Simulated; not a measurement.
The calculation used an electronic-structure code, DFT PBE, scalar-relativistic, plane waves, PAW. Settings: cutoff 420 eV, Γ-centred meshes spaced at most about 0.3 Å⁻¹ (2π included), Gaussian smearing. No spin polarisation.

Temperature and zero-point effects are left out.

Task: Which of these relaxed structures of Al₅BN₆ is the lowest in energy?
1. Space group P-3m1 (No. 164), trigonal, a = 2.822 Å, c = 13.804 Å. Al on a site of symmetry -3m has 6 N at 2.01 Å; Al on a site of symmetry 3m is surrounded by 6 N at 2.01 Å; around B lie 6 N at 1.91 Å; N on its first site is surrounded by 6 Al at 2.01 Å; 3 more sites not described.
2. Space group P-6m2 (No. 187), hexagonal, a = 3.053 Å, c = 27.409 Å. Around Al on a site of symmetry -6m2 lie 3 N at 1.76 Å; Al on a site of symmetry 3m has 3 N at 1.76 Å; around B lie 3 N at 1.76 Å; around N on a site of symmetry -6m2 lie 3 Al at 1.76 Å; 4 more sites not described.

Result: 1. The other, cell 2, lies 185 meV/atom higher. Counting B or N atoms around Al (for each partner element, those within 1.25 times its shortest distance or 1.15 times the sum of covalent radii, where it is the nearest in units of that sum or under 1.3): cell 1 has Al 6; cell 2 has Al 3. Both come from invented guesses. The lowest form computed isn't among them: it has space group P-6m2 (No. 187), 9.5 Å³/atom and lies 100 meV/atom below the best shown.

Weakly bound directions are ill-defined at this level, which has no dispersion term (P-6m2), and this can change margins and order among such cells. Cells relaxed within their symmetry can be saddle points. Some structure types and database cells were kept out of the candidates from the start, so a known form may be missing.
